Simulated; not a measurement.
The calculation used DFT PBE, scalar-relativistic, plane waves, PAW. All cells share a 420 eV cutoff and Γ-centred k meshes spaced at most about 0.3 Å⁻¹ (about 0.25 or finer for metals, 2π included). No spin polarisation.

All energies are static (0 K, no zero-point motion).

Two relaxed structures of GeCl₅:

A.

Space group P6/mmm (No. 191). a = 5.714 Å, b = 5.714 Å, c = 7.256 Å, α = 90.00°, β = 90.00°, γ = 120.00°
```json
{"atom": "Ge", "site": "1a", "symmetry": "6/mmm", "x": "0.0000", "y": "0.0000", "z": "0.0000"}
{"atom": "Cl", "site": "3f", "symmetry": "mmm", "x": "0.5000", "y": "0.0000", "z": "0.0000"}
{"atom": "Cl", "site": "2e", "symmetry": "6mm", "x": "0.0000", "y": "0.0000", "z": "0.3070"}
```

B.

Space group P-6m2 (No. 187). a = 4.609 Å, b = 4.609 Å, c = 10.601 Å, α = 90.00°, β = 90.00°, γ = 120.00°
```
atom  site  symmetry       x       y       z
  Ge    1a      -6m2  0.0000  0.0000  0.0000
  Cl    1b      -6m2  0.0000  0.0000  0.5000
  Cl    1d      -6m2  0.3333  0.6667  0.5000
  Cl    2g       3m.  0.0000  0.0000  0.7882
  Cl    1c      -6m2  0.3333  0.6667  0.0000
```

Question: Which is lower in energy, and by how much?

Answer: B is lower, by 15 meV/atom. A has space group P6/mmm (No. 191), 34.2 Å³/atom and no gap on its mesh; B has space group P-6m2 (No. 187), 32.5 Å³/atom and no gap. Counting Cl atoms around Ge (those within 1.25 times the shortest such distance or 1.15 times the sum of covalent radii, 1.27 where that leaves under three; a plus sign parts nearer from farther groups), A has Ge 2 and B has Ge 2+3. In A, Ge has 2 Cl at 2.23 Å and 6 Cl at 2.86 Å; Cl on a site of symmetry mmm has 4 Cl at 2.86 Å, 2 Ge at 2.86 Å and 4 Cl at 3.62 Å; Cl on a site of symmetry 6mm has 1 Ge at 2.23 Å, 1 Cl at 2.80 Å and 6 Cl at 3.62 Å. In B, Ge has 2 Cl at 2.25 Å and 3 Cl at 2.66 Å; Cl on a site of symmetry -6m2 has 3 Cl at 2.66 Å and 2 Cl at 3.05 Å; Cl on a second site of symmetry -6m2 is surrounded by 3 Cl at 2.66 Å; 2 more sites not described. Both come from invented guesses. The lowest form computed isn't among them: it has space group P-3m1 (No. 164), 48.4 Å³/atom and lies 0.63 eV/atom below the best shown.

For metals, differences of a few meV/atom aren't resolved. Weakly bound directions are ill-defined at this level, which has no dispersion term (P6/mmm, P-6m2), and this can change margins and order among such cells. In P6/mmm, P-6m2 an odd number of electrons in the primitive cell allows no gap without spin; a larger cell or a magnetic state could open one. A magnetic state wasn't ruled out in cells without spin, among them P6/mmm, P-6m2. Cells relaxed within their symmetry can be saddle points. Some candidate types were left out of the draw beforehand, so a known form may be missing.
